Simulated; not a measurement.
BeSe (NiAs type), relaxed with r2SCAN in a PAW code. The symmetry is P6_3/mmc (No. 194, hexagonal); conventional cell a = 3.515 Å, c = 5.550 Å, 14.84 Å³ an atom. Be has 6 Se at 2.46 Å; Se has 6 Be at 2.46 Å.

The axes x, y and z are those of this cell:
```
Be Se
1.0
     3.51451    0.00000    0.00000
    -1.75726    3.04366    0.00000
     0.00000    0.00000    5.54955
Be Se
2 2
Cartesian
  0.0000 0.0000 0.0000
  0.0000 0.0000 2.7748
  0.0000 2.0291 1.3874
  1.7573 1.0146 4.1622
```

Unstrained: The PBE gap is indirect, 0.457 eV (Γ to K), below the direct gap of 2.429 eV at Γ. r2SCAN gives an indirect gap of 0.758 eV, from Γ to K; the least direct gap is 2.998 eV at Γ. HSE06 gives an indirect gap of 1.066 eV, from Γ to K; the least direct gap is 3.272 eV at Γ. Meshes: PBE 12×12×6, r2SCAN 12×12×6, HSE06 6×6×4. Strains are changes of length per length. After each strain the atoms were relaxed again with r2SCAN in this cell and within any symmetry left, so distortions that break it or need a larger cell weren't tested; points keep the names that they have in the unstrained zone. The calculation is spin-unpolarised, and the structure need not be a phase that has been made.

Question: Apply epitaxial +5.64 % in the xy plane, free normal strain -2.55 %. How far does the gap move, against the unstrained cell?

Answer: PBE: the gap goes from 0.457 to 0.115 eV (-0.341 eV); so small a gap is at the limit of these settings. r2SCAN: the gap goes from 0.758 to 0.431 eV (-0.327 eV). HSE06: the gap goes from 1.066 to 0.705 eV (-0.361 eV). The r2SCAN energy rises by 56.2 meV an atom.

Question: Apply isotropic -4.14 % on every length. How far does the gap move, against the unstrained cell?

Answer: PBE: the gap goes from 0.457 to 0.332 eV (-0.124 eV). r2SCAN: the gap goes from 0.758 to 0.602 eV (-0.156 eV). HSE06: the gap goes from 1.066 to 0.933 eV (-0.133 eV). The r2SCAN energy rises by 74.3 meV an atom.

Spin-orbit coupling is left out.

The meshes of the hybrids are coarse, so their gaps aren't converged to the digits shown.

Cost: 12 timed runs behind this (inputs of 4 atoms) needed 1.8 to 84 s of wall time each (median 13 s), on 2 to 4 threads of Arm Neoverse V1 (where recorded). Of these: PBE single point (2 runs), 1.8 to 2.2 s each on 4 threads; PBE band structure, 4.5 s on 2 threads; r2SCAN single point (3 runs), 4.2 to 9.3 s each on 2 to 4 threads; PBE relaxation, 16 s on 2 threads; r2SCAN relaxation, 19 s on 2 threads; HSE06 single point (3 runs), 40 to 74 s each on 2 to 4 threads. Each time covers all that its run computed. Some hosts were shared, and the program was a development build.
